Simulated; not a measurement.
Runs of the program on GaF. It takes space group F-43m (No. 216, cubic). Conventional cell: a = 5.154 Å, b = 5.154 Å, c = 5.154 Å, α = 90.00°, β = 90.00°, γ = 90.00°. Ga (site symmetry -43m) is surrounded by 4 F at 2.23 Å. Around F (site symmetry -43m) lie 4 Ga at 2.23 Å. The cell was built by a generator and needn't be a form met in nature.

| task | level | k mesh | atoms under strain | gap on the mesh (eV) | pressure (GPa) |
| --- | --- | --- | --- | --- | --- |
| Born charges and dielectric tensor | PBE | 9 × 9 × 9 | - | 1.01 | - |
| elastic constants | PBEsol | 7 × 7 × 7 | relaxed | 1.07 | 10.9 |
| elastic constants | PBE | 7 × 7 × 7 | relaxed | 1.15 | (a) |
| phonons | PBEsol | 7 × 7 × 7 | - | 1.07 | - |

Alike in all rows: potentials or basis built-in PAW; no spin polarisation; cell as given; cutoff (eV) 420; smearing fixed.

Fill in the values left out.

(a) 14.5.

Caveats: odd divisions of the mesh miss points on the zone boundary, where band edges often lie, so the gap on the mesh can be too wide; the cell is more than 3 GPa from zero pressure, which shifts response properties (some runs); the elastic tensor has a negative eigenvalue, so either the cell is unstable as it stands or the mesh is too thin (some runs); the PAW data sets come from PBE, with cores solved anew for the run's functional, which leaves a small shift of forces and pressure (some runs).

A k mesh can miss the band edges, and the runs leave out spin-orbit coupling on Ga.

Cost: 4 timed runs behind this took 13 to 35 s of wall time each, on 2 threads of Arm Neoverse N1 or Arm Neoverse V2. Among them: PBE elastic-constant run (2 atoms), 13 s; PBEsol elastic-constant run (2 atoms), 20 s; PBEsol phonon run, 35 s. The times give a sense of scale, and aren't a controlled comparison. The hosts were shared, so the times are rough. The program was a development build.
